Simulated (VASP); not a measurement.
# BaF2 in VASP: one cell, several levels of theory

What does VASP give for BaF2 in the fluorite structure, under -1.5 % biaxial strain in the (111) plane, free along [111], the cell held fixed? Runs: PBE, r2SCAN. The results are then set beside those of the unnamed code for the same cell.

Code: VASP 6.6.1. PAW datasets, plane waves. (Simulation; spin polarisation is off.)

**1. The system as given**

The cell comes from an earlier relaxation with r2SCAN in another program, then strained, with the atoms relaxed again.

Space group R-3m (No. 166), trigonal; conventional cell a = 4.314 Å, c = 10.880 Å, 19.49 Å³ an atom. Ba has 8 F at 2.66–2.70 Å; F has 4 Ba at 2.66–2.70 Å and 3 F at 3.05 Å.

As a file:

```xyz
3
Lattice="0.0601 3.1108 3.1108 3.1108 0.0601 3.1108 3.1108 3.1108 0.0601" Properties=species:S:1:pos:R:3 pbc="T T T"
Ba    0.0000    0.0000    0.0000
F     1.5566    1.5566    1.5566
F     4.7250    4.7250    4.7250
```

**2. Single point with PBE**

The input, INCAR:

```
ENCUT = 520.000000
SIGMA = 0.020000
EDIFF = 1.00e-07
GGA = PE
PREC = Accurate
IBRION = -1
ISIF = 2
ISMEAR = -1
NBANDS = 19
NELM = 120
NSW = 0
LASPH = .TRUE.
LCHARG = .TRUE.
LELF = .TRUE.
LWAVE = .FALSE.
LREAL = .FALSE.
```

The input, KPOINTS:

```
KPOINTS created by Atomic Simulation Environment
0
Gamma
8 8 8
0 0 0
```

The input, KPOINTS_OPT:

```
special points
7
Reciprocal
0.0000000000 0.0000000000 0.0000000000 1
0.5000000000 0.0000000000 0.5000000000 1
0.6250000000 0.2500000000 0.6250000000 1
0.3750000000 0.3750000000 0.7500000000 1
0.5000000000 0.5000000000 0.5000000000 1
0.5000000000 0.2500000000 0.7500000000 1
0.0000000000 0.2291670000 -0.2291670000 1
```

The input, POSCAR:

```
Ba F
 1.0000000000000000
     0.0600729743000000    3.1107792895999999    3.1107792895999999
     3.1107792895999999    0.0600729743000000    3.1107792895999999
     3.1107792895999999    3.1107792895999999    0.0600729743000000
 Ba  F
   1   2
Cartesian
  0.0000000000000000  0.0000000000000000  0.0000000000000000
  1.5566371348265027  1.5566371348265029  1.5566371348265025
  4.7249944186734973  4.7249944186734973  4.7249944186734973
```

Potentials: the recommended PBE PAW datasets, 24 valence electrons in the neutral cell.

Run with:

```console
$ mpirun -np 1 vasp_std
```

Standard output, without the iteration lines:

```text
POSCAR found type information on POSCAR BaF
 POSCAR found :  2 types and       3 ions
 LDA part: xc-table for (Slater+PW92), standard interpolation
 POSCAR, INCAR and KPOINTS ok, starting setup
 FFT: planning ... GRIDC
 FFT: planning ... GRID_SOFT
 FFT: planning ... GRID
 WAVECAR not read
 entering main loop
 Start KPOINTS_OPT (optional k-point list driver)
k-point batch [1-7\7]
```

OSZICAR:

```text
N       E                     dE             d eps       ncg     rms          rms(c)
DAV:   1     0.146018940384E+03    0.14602E+03   -0.13070E+04  2478   0.118E+03
DAV:   2    -0.115704370284E+02   -0.15759E+03   -0.15220E+03  3089   0.263E+02
DAV:   3    -0.187212417632E+02   -0.71508E+01   -0.71223E+01  2986   0.567E+01
DAV:   4    -0.188380597491E+02   -0.11682E+00   -0.11669E+00  3000   0.714E+00
DAV:   5    -0.188412116884E+02   -0.31519E-02   -0.31517E-02  2846   0.912E-01    0.866E+00
DAV:   6    -0.170573442780E+02    0.17839E+01   -0.74507E+00  2572   0.215E+01    0.433E+00
DAV:   7    -0.170540028074E+02    0.33415E-02   -0.29437E-01  2718   0.411E+00    0.226E+00
DAV:   8    -0.170719248049E+02   -0.17922E-01   -0.62736E-02  2496   0.263E+00    0.317E-01
DAV:   9    -0.170779140583E+02   -0.59893E-02   -0.12239E-02  2650   0.777E-01    0.136E-01
DAV:  10    -0.170808499402E+02   -0.29359E-02   -0.32605E-03  2568   0.378E-01    0.417E-02
DAV:  11    -0.170808424957E+02    0.74445E-05   -0.25795E-04  2851   0.125E-01    0.246E-02
DAV:  12    -0.170808573449E+02   -0.14849E-04   -0.68075E-05  2554   0.573E-02    0.299E-03
DAV:  13    -0.170808578387E+02   -0.49386E-06   -0.91215E-07  2792   0.776E-03    0.146E-03
DAV:  14    -0.170808583528E+02   -0.51410E-06   -0.21986E-07  2516   0.359E-03    0.260E-04
DAV:  15    -0.170808584200E+02   -0.67126E-07   -0.20906E-08  2327   0.100E-03
   1 F= -.17080858E+02 E0= -.17080858E+02  d E =-.776108E-11
       N       E                     dE             ncg
DAV:   1     0.264762773714E+04   -0.51080E+04      266
DAV:   2     0.154165525467E+04   -0.11060E+04      344
DAV:   3     0.148230475987E+04   -0.59350E+02      329
DAV:   4     0.148116698392E+04   -0.11378E+01      346
DAV:   5     0.148114034567E+04   -0.26638E-01      310
DAV:   6     0.148113961436E+04   -0.73131E-03      390
DAV:   7     0.148113958933E+04   -0.25037E-04      307
DAV:   8     0.148113958914E+04   -0.18782E-06      318
DAV:   9     0.148113958913E+04   -0.45420E-08      198
```

The lines after F= are the extra pass for the points of KPOINTS_OPT, at fixed density; their E is not a total energy.

Parts of OUTCAR:

```text
k-points           NKPTS =     65   k-points in BZ     NKDIM =     65   number of bands    NBANDS=     19

   NELECT =      24.0000    total number of electrons

   dimension x,y,z NGX =    36 NGY =   36 NGZ =   36
   dimension x,y,z NGXF=    72 NGYF=   72 NGZF=   72

  energy-cutoff  :      520.00
  volume of cell :       58.46
      direct lattice vectors                 reciprocal lattice vectors
     0.060072974  3.110779290  3.110779290    -0.165463858  0.162329084  0.162329084
     3.110779290  0.060072974  3.110779290     0.162329084 -0.165463858  0.162329084
     3.110779290  3.110779290  0.060072974     0.162329084  0.162329084 -0.165463858

 k-points in reciprocal lattice and weights: KPOINTS created by Atomic Simulation Env
   0.00000000  0.00000000  0.00000000       0.002
   0.12500000  0.00000000 -0.00000000       0.012
   0.25000000  0.00000000 -0.00000000       0.012
   0.37500000 -0.00000000  0.00000000       0.012
   0.50000000  0.00000000 -0.00000000       0.006
   0.12500000  0.12500000 -0.00000000       0.012
   0.25000000  0.12500000 -0.00000000       0.023
   0.37500000  0.12500000 -0.00000000       0.023
[... 57 more k-points ...]

 E-fermi :  -1.5270

 k-point     1 :       0.0000    0.0000    0.0000
  band No.  band energies     occupation
      1     -25.0494      2.00000
      2     -20.9536      2.00000
      3     -20.8784      2.00000
      4      -9.8613      2.00000
      5      -9.8519      2.00000
      6      -9.8519      2.00000
      7      -3.5702      2.00000
      8      -3.5300      2.00000
      9      -3.5300      2.00000
     10      -2.0822      2.00000
     11      -2.0822      2.00000
     12      -2.0682      2.00000
     13       4.8540      0.00000
     14       7.2511      0.00000
     15       7.2511      0.00000
     16       9.3998      0.00000
     17       9.6144      0.00000
     18       9.6144      0.00000
     19      13.2485      0.00000

 k-point     2 :       0.1250    0.0000   -0.0000
  band No.  band energies     occupation
      1     -25.0160      2.00000
      2     -20.9693      2.00000
      3     -20.9207      2.00000
      4      -9.8892      2.00000
      5      -9.8841      2.00000
      6      -9.8805      2.00000
      7      -3.4929      2.00000
      8      -3.4643      2.00000
      9      -3.3597      2.00000
     10      -2.1939      2.00000
     11      -2.0991      2.00000
     12      -2.0952      2.00000
     13       5.2170      0.00000
     14       7.2126      0.00000
     15       7.2698      0.00000
     16       9.3507      0.00000
     17       9.4847      0.00000
     18       9.6302      0.00000
     19      12.9809      0.00000

 k-point     3 :       0.2500    0.0000   -0.0000
  band No.  band energies     occupation
      1     -24.9322      2.00000
      2     -21.0418      2.00000
      3     -20.9916      2.00000
      4      -9.9608      2.00000
      5      -9.9476      2.00000
      6      -9.9471      2.00000
      7      -3.3230      2.00000
      8      -3.3189      2.00000
      9      -2.9394      2.00000
     10      -2.4214      2.00000
     11      -2.1475      2.00000
     12      -2.1240      2.00000
     13       6.0426      0.00000
     14       7.1436      0.00000
     15       7.3245      0.00000
     16       8.9701      0.00000
     17       9.4933      0.00000
     18       9.6928      0.00000
     19      11.9673      0.00000

 k-point     4 :       0.3750   -0.0000    0.0000
  band No.  band energies     occupation
      1     -24.8431      2.00000
      2     -21.1564      2.00000
      3     -21.0254      2.00000
      4     -10.0236      2.00000
      5     -10.0119      2.00000
      6     -10.0057      2.00000
      7      -3.1993      2.00000
      8      -3.1696      2.00000
      9      -2.6275      2.00000
     10      -2.4894      2.00000
     11      -2.1784      2.00000
     12      -2.1194      2.00000
     13       6.8081      0.00000
     14       7.1037      0.00000
     15       7.3921      0.00000
     16       8.3981      0.00000
     17       9.5713      0.00000
     18       9.8007      0.00000
     19      11.8100      0.00000

 k-point     5 :       0.5000    0.0000   -0.0000
  band No.  band energies     occupation
      1     -24.8044      2.00000
      2     -21.2069      2.00000
      3     -21.0385      2.00000
      4     -10.0470      2.00000
      5     -10.0378      2.00000
      6     -10.0293      2.00000
      7      -3.1594      2.00000
      8      -3.1133      2.00000
      9      -2.6780      2.00000
     10      -2.3291      2.00000
     11      -2.1782      2.00000
     12      -2.1065      2.00000
     13       7.0805      0.00000
     14       7.2696      0.00000
     15       7.4235      0.00000
     16       7.8861      0.00000
     17       9.6172      0.00000
     18       9.8646      0.00000
     19      12.2254      0.00000

 k-point     6 :       0.1250    0.1250   -0.0000
  band No.  band energies     occupation
      1     -25.0059      2.00000
      2     -20.9751      2.00000
      3     -20.9332      2.00000
      4      -9.9269      2.00000
      5      -9.9168      2.00000
      6      -9.8324      2.00000
      7      -3.4345      2.00000
      8      -3.4138      2.00000
      9      -3.3598      2.00000
     10      -2.3374      2.00000
     11      -2.0574      2.00000
     12      -2.0515      2.00000
     13       5.3267      0.00000
     14       7.0700      0.00000
     15       7.4215      0.00000
     16       9.1668      0.00000
     17       9.5580      0.00000
     18       9.6692      0.00000
     19      13.3463      0.00000

 k-point     7 :       0.2500    0.1250   -0.0000
  band No.  band energies     occupation
      1     -24.9394      2.00000
      2     -21.0158      2.00000
      3     -21.0064      2.00000
      4      -9.9995      2.00000
      5      -9.9903      2.00000
      6      -9.8446      2.00000
      7      -3.2930      2.00000
      8      -3.2685      2.00000
      9      -3.0287      2.00000
     10      -2.5781      2.00000
     11      -2.0820      2.00000
     12      -2.0581      2.00000
     13       5.9199      0.00000
     14       7.0317      0.00000
     15       7.5319      0.00000
     16       8.8004      0.00000
     17       9.6086      0.00000
     18       9.7339      0.00000
     19      12.6069      0.00000

 k-point     8 :       0.3750    0.1250   -0.0000
  band No.  band energies     occupation
      1     -24.8510      2.00000
      2     -21.1257      2.00000
      3     -21.0445      2.00000
      4     -10.0593      2.00000
      5     -10.0551      2.00000
      6      -9.9096      2.00000
      7      -3.1388      2.00000
      8      -3.1128      2.00000
      9      -2.7494      2.00000
     10      -2.5956      2.00000
     11      -2.1285      2.00000
     12      -2.0942      2.00000
     13       6.3435      0.00000
     14       7.2787      0.00000
     15       7.5341      0.00000
     16       8.5070      0.00000
     17       9.6847      0.00000
     18       9.8733      0.00000
     19      11.9518      0.00000

 k-point     9 :       0.5000    0.1250   -0.0000
  band No.  band energies     occupation
      1     -24.7934      2.00000
      2     -21.1977      2.00000
      3     -21.0667      2.00000
      4     -10.0801      2.00000
      5     -10.0718      2.00000
      6      -9.9864      2.00000
      7      -3.0635      2.00000
      8      -3.0238      2.00000
      9      -2.8030      2.00000
     10      -2.3298      2.00000
     11      -2.1716      2.00000
     12      -2.0995      2.00000
     13       6.5498      0.00000
     14       7.3136      0.00000
     15       7.4481      0.00000
     16       8.4766      0.00000
     17       9.6949      0.00000
     18      10.0078      0.00000
     19      12.1433      0.00000

 k-point    10 :      -0.3750    0.1250    0.0000
  band No.  band energies     occupation
      1     -24.8052      2.00000
      2     -21.1830      2.00000
      3     -21.0613      2.00000
      4     -10.0538      2.00000
      5     -10.0369      2.00000
      6     -10.0300      2.00000
      7      -3.0820      2.00000
      8      -3.0324      2.00000
      9      -2.7679      2.00000
     10      -2.3922      2.00000
     11      -2.2404      2.00000
     12      -2.0469      2.00000
     13       6.6067      0.00000
     14       7.1711      0.00000
     15       7.4842      0.00000
     16       8.5313      0.00000
     17       9.5992      0.00000
     18      10.0730      0.00000
     19      12.0698      0.00000

[... the tables of k-points 11 to 65 left out ...]

  Total        1.3316700      1.3316700      1.3316700     -0.1905641     -0.1905641     -0.1905641
  in kB       36.4950485     36.4950485     36.4950485     -5.2224982     -5.2224982     -5.2224982
  external PRESSURE =      36.4950485 kB  Pullay stress =       0.0000000 kB

 POSITION                                       TOTAL-FORCE (eV/Angst)
 -----------------------------------------------------------------------------------
      0.00000      0.00000      0.00000         0.000000     -0.000000     -0.000000
      1.55664      1.55664      1.55664        -0.003413     -0.003413     -0.003413
      4.72499      4.72499      4.72499         0.003413      0.003413      0.003413
 -----------------------------------------------------------------------------------
    total drift:                                0.000000      0.000000      0.000000

  FREE ENERGIE OF THE ION-ELECTRON SYSTEM (eV)
  ---------------------------------------------------
  free  energy   TOTEN  =       -17.0808584200 eV

  energy  without entropy=      -17.0808584200  energy(sigma->0) =      -17.08085842
```

Hardware: 1 MPI rank of Intel Xeon Platinum 8488C, shared host.

The levels at the points of KPOINTS_OPT are read from vasprun.xml.

Levels at the named points, in eV from the top of band v (v: the last filled band by count, c: the next):

| point | v−1 | v | c | c+1 |
| --- | --- | --- | --- | --- |
| Γ | -0.10 | -0.09 | 6.83 | 9.23 |
| X | -0.33 | -0.15 | 7.27 | 9.08 |
| U | -0.22 | -0.18 | 7.54 | 9.41 |
| K | -0.22 | -0.18 | 7.54 | 9.41 |
| L | -0.21 | -0.21 | 9.08 | 9.24 |
| W | -0.31 | -0.21 | 7.58 | 9.83 |

PBE gives an indirect gap of 6.83 eV, from (0.00, 0.23, -0.23) to Γ; the least direct gap is 6.92 eV. The pressure is 3.65 GPa; the forces vanish within 0.01 eV/Å.

Axes a, b and c in the maps are those of this run's conventional cell (a, b, c = 4.314, 4.314, 10.880 Å).

Density in a lattice plane of the grid's cell (edges 4.31 and 10.88 Å, at 0.000 of the third edge), which holds Ba and F.

Values in e/Å³, 12 rows by 6 columns:
```
 0.98  0.45  0.07  0.08  0.07  0.45
 0.47  0.14  0.03  0.03  0.03  0.14
12.95  1.17  0.07  0.08  0.07  1.17
 0.35  0.13  0.14  0.31  0.14  0.13
 0.01  0.02  0.07  0.15  0.07  0.02
 0.00  0.01  0.03  0.05  0.03  0.01
 0.01  0.02  0.07  0.15  0.07  0.02
 0.35  0.13  0.14  0.31  0.14  0.13
12.95  1.17  0.07  0.08  0.07  1.17
 0.47  0.14  0.03  0.03  0.03  0.14
 0.98  0.45  0.07  0.08  0.07  0.45
 0.06  1.30  0.15  0.05  0.15  1.30
```
Columns run along the first of these edges and rows up along the second, over one cell in 6 and 12 even steps from the bottom left corner. Atoms in the plane (fractional): Ba at (0.00, 0.00), F at (0.00, 0.25), F at (1.00, 0.75).

ELF in the same plane.

Ten even steps from ' ' (0.00) to '@' (0.88):
```
@@@@@@::  ..  ::@@@@
####--  ..--..  --##
::..      ..      ..
@@@@++          ++@@
**%%##  ..::..  ##%%
@@%%--  ==**==  --%%
++--    --==--    --
                    
                    
                    
                    
                    
++--    --==--    --
@@%%--  ==**==  --%%
**%%##  ..::..  ##%%
@@@@++          ++@@
::..      ..      ..
####--  ..--..  --##
@@@@@@::  ..  ::@@@@
--%%@@++      ++@@%%
```
Columns run along the first of these edges and rows up along the second, over one cell in 10 and 20 even steps from the bottom left corner. Atoms in the plane (fractional): Ba at (0.00, 0.00), F at (0.00, 0.25), F at (1.00, 0.75).

Both are smooth fields of the valence electrons: close to the nuclei they are not physical.

The highest ELF values outside the cores: 0.83 in the shell around F, 0.5 Å from F.

[end of part 1 of 2]

Wall-clock times with 3 atoms in the input: PBE single point, 61 s; r2SCAN single point, 4.2 min. They ran on one MPI rank of Intel Xeon Platinum 8488C. This isn't a like-for-like benchmark. The machines were shared with other jobs, which can slow a run.
